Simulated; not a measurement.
Method: DFT PBE, scalar-relativistic, plane waves, PAW. Settings: cutoff 420 eV, Γ-centred meshes spaced at most about 0.3 Å⁻¹, and about 0.25 Å⁻¹ or finer for metals (2π included), Gaussian smearing. Spin is collinear in cells that carry moments; the others ran without spin or lost their moments.

All energies are static (0 K, no zero-point motion).

Two relaxed structures of Zr2Br:

A. (no moments)

```yaml
crystal:
  lattice:
    - [3.25518, 0.00000, 0.00000]
    - [0.00000, 3.25518, 0.00000]
    - [0.00000, 0.00000, 6.40499]
  atoms:
    - { symbol: Zr, position: [0.50000, 0.50000, 0.27665] }
    - { symbol: Zr, position: [0.50000, 0.50000, 0.72335] }
    - { symbol: Br, position: [0.00000, 0.00000, 0.00000] }
```

B. (parallel moments up to 0.4 μB)

```yaml
crystal:
  lattice:
    - [5.09740, 0.00000, 0.00000]
    - [-2.54870, 4.41448, 0.00000]
    - [0.00000, 0.00000, 3.12868]
  atoms:
    - { symbol: Zr, position: [0.33333, 0.66667, 0.50000] }
    - { symbol: Zr, position: [0.66667, 0.33333, 0.50000] }
    - { symbol: Br, position: [0.00000, 0.00000, 0.00000] }
```

Problem. Which form is favoured at zero pressure, and by what margin per atom?

Solution. A is lower, by 0.33 eV/atom. A has space group P4/mmm (No. 123), 22.6 Å³/atom and no gap on its mesh; B has space group P6/mmm (No. 191), 23.5 Å³/atom and no gap. Counting Br atoms around Zr (those within 1.25 times the shortest such distance or 1.15 times the sum of covalent radii), A has Zr 4 and B has Zr 6. Their magnetic states differ too. The denser one is the lower, and pressure would at first widen the difference. Even the lower one lies +0.25 eV/atom against the reference forms of the elements (uncorrected), so neither is stable at this level. In A, Zr has 1 Zr at 2.86 Å, 4 Br at 2.90 Å, 4 Zr at 3.26 Å and 1 Zr at 3.54 Å; Br has 8 Zr at 2.90 Å and 4 Br at 3.26 Å. In B, around Zr lie 3 Zr at 2.94 Å, 2 Zr at 3.13 Å and 6 Br at 3.33 Å; Br is surrounded by 2 Br at 3.13 Å and 12 Zr at 3.33 Å. Both come from invented guesses. The lowest form computed isn't among them: it has space group P-4m2 (No. 115), 24.8 Å³/atom and lies 0.65 eV/atom below the best shown.

In P4/mmm an odd number of electrons in the primitive cell allows no gap without spin; a larger cell or a magnetic state could open one. A magnetic state wasn't ruled out in cells without spin, among them P4/mmm. Another magnetic order may lie lower. Cells relaxed within their symmetry can be saddle points. Some structure types and database cells were kept out of the candidates from the start, so a known form may be missing.
